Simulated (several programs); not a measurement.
**Many methods on one cell: MgBr2 (2H monolayer)**

MgBr2 (2H monolayer), relaxed with r2SCAN in the unnamed code, was computed with several methods. The sheet's in-plane cell has a = 3.747 Å, b = 3.747 Å (γ = 120.0°), and its outermost atoms lie 3.33 Å apart along the normal. Around Mg lie 6 Br at 2.73 Å; around Br lie 3 Mg at 2.73 Å. Note: simulated data, non-magnetic, for a generated structure that need not be the stable one.

```xyz
3
Lattice="3.7466 0.0000 0.0000 -1.8733 3.2447 0.0000 0.0000 0.0000 30.3318" Properties=species:S:1:pos:R:3 pbc="T T F"
Mg    0.0000    2.1631    9.0000
Br    1.8733    1.0816   10.6626
Br    1.8733    1.0816    7.3374
```
Periodic in the plane only; c spans the vacuum.

Gaps and times are for a single point on this cell. Times are rough, from shared hosts (AMD EPYC 7R13 Processor; Arm Neoverse V1; NVIDIA H100 80GB HBM3), and each method has its own mesh and cell size. PM6 (MOPAC), PM7 (MOPAC), GFN1-xTB (tblite), GFN2-xTB (tblite) treat a cluster of cells at its zone centre, which samples few k points: where these miss a band edge, the gap comes out too large for that reason alone. Gaps from k meshes are read at a limited set of points (mesh, symmetry points, PBE's band edges), so each method's own least gap may be somewhat smaller. xTB and the PM methods were fitted mostly to molecules, and can miss a solid's gap by electronvolts. Minimal bases can be far off for gaps. Times of the plane-wave ladder aren't listed, since it ran on unlike processors and cards. GLLB-SC's gap includes the derivative discontinuity. d marks a direct gap, i an indirect one (no mark: not told apart), a dash a value that wasn't computed or didn't pass its checks.

| method | kind | gap (eV) | atoms computed | processor time |
| --- | --- | --- | --- | --- |
| PM7 (MOPAC) | semi-empirical | 7.45 | cluster | – |
| PM6 (MOPAC) | semi-empirical | 6.26 | cluster | – |
| GFN1-xTB (tblite) | tight binding | 2.38 | cluster | – |
| GFN2-xTB (tblite) | tight binding | 4.99 | cluster | – |
| PBE+SOC | semilocal | 3.64 d | 3 | – |
| light PBE (260 eV and a coarse mesh) | light plane-wave | 3.84 d | 3 | 4 s |
| PBE/single zeta (GPAW) | small basis | 3.53 d | 3 | – |
| LDA | semilocal | 3.59 d | 3 | – |
| PBE0 | hybrid | 5.65 d | 3 | – |
| PBE | semilocal | 3.82 d | 3 | – |
| HSE06 | hybrid | 4.94 d | 3 | – |
| r2SCANh | hybrid | 5.20 d | 3 | – |
| r2SCAN0 | hybrid | 6.12 d | 3 | – |
| r2SCAN | semilocal | 4.59 d | 3 | – |
| HSE06+SOC | hybrid | 4.75 d | 3 | – |
| GLLB-SC (GPAW) | model potential | 6.83 | 3 | – |

Against HSE06 (4.94 eV) and with closed or daggered gaps left aside, the nearest gap at the points sampled is that of GFN2-xTB (tblite) (+0.05 eV) and the farthest that of GFN1-xTB (tblite) (-2.56 eV). HSE06 is only a yardstick of convenience: for gaps this wide it usually falls short of measured ones, so a larger value can be the better one.

Only the rows marked +SOC include spin-orbit coupling.
